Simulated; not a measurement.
Method: DFT PBE, scalar-relativistic, plane waves, PAW. Settings: cutoff 420 eV, Γ-centred meshes spaced at most about 0.3 Å⁻¹, and about 0.25 Å⁻¹ or finer for metals (2π included), Gaussian smearing. Cells run with spin keep no moment; the others have no spin polarisation.

Temperature and zero-point effects are left out.

Question: Which of these relaxed structures of Ti3SiPd2 is the lowest in energy?
A.

```
Ti Si Pd
1.0
     4.47216    0.00000    0.00000
    -2.23608    3.87301    0.00000
     0.00000    0.00000    5.40763
Ti Si Pd
3 1 2
Direct
  0.66667 0.33333 0.77949
  0.33333 0.66667 0.22051
  0.00000 0.00000 0.50000
  0.00000 0.00000 0.00000
  0.66667 0.33333 0.26104
  0.33333 0.66667 0.73896
```

B.

```
Ti Si Pd
1.0
     2.87891    0.00000    0.00000
     0.00000    2.87891    0.00000
     0.00000    0.00000   11.16742
Ti Si Pd
3 1 2
Cartesian
  0.0000 0.0000 7.3841
  0.0000 0.0000 3.5493
  1.4395 1.4395 9.3221
  1.4395 1.4395 1.8326
  0.0000 0.0000 0.3095
  1.4395 1.4395 5.5210
```

C.

```
Ti Si Pd
1.0
     4.71225    0.00000    0.00000
     0.00000    7.95187    0.00000
     0.00000    0.00000    4.90507
Ti Si Pd
6 2 4
Direct
  0.75000 0.33971 0.68754
  0.75000 0.66029 0.68754
  0.75000 0.00000 0.69712
  0.25000 0.66029 0.31246
  0.25000 0.33971 0.31246
  0.25000 0.00000 0.30289
  0.75000 0.50000 0.17995
  0.25000 0.50000 0.82005
  0.75000 0.17540 0.18096
  0.75000 0.82460 0.18096
  0.25000 0.82460 0.81903
  0.25000 0.17540 0.81903
```

Answer: C. The next of these, A, lies 29 meV/atom higher. Forms: C Pmma; A P-3m1; B P4mm. Counting Pd or Ti atoms around Si (for each partner element, those within 1.25 times its shortest distance or 1.15 times the sum of covalent radii, where it is the nearest in units of that sum or under 1.3): C has Si 10; A has Si 14; B has Si 8. All come from invented guesses. The lowest form computed isn't among them: it has space group P4/mmm (No. 123), 15.2 Å³/atom and lies 7 meV/atom below the best shown.

For metals, differences of a few meV/atom aren't resolved. Cells relaxed within their symmetry can be saddle points. Some types were kept out of the candidates beforehand, so the set may lack a known form.
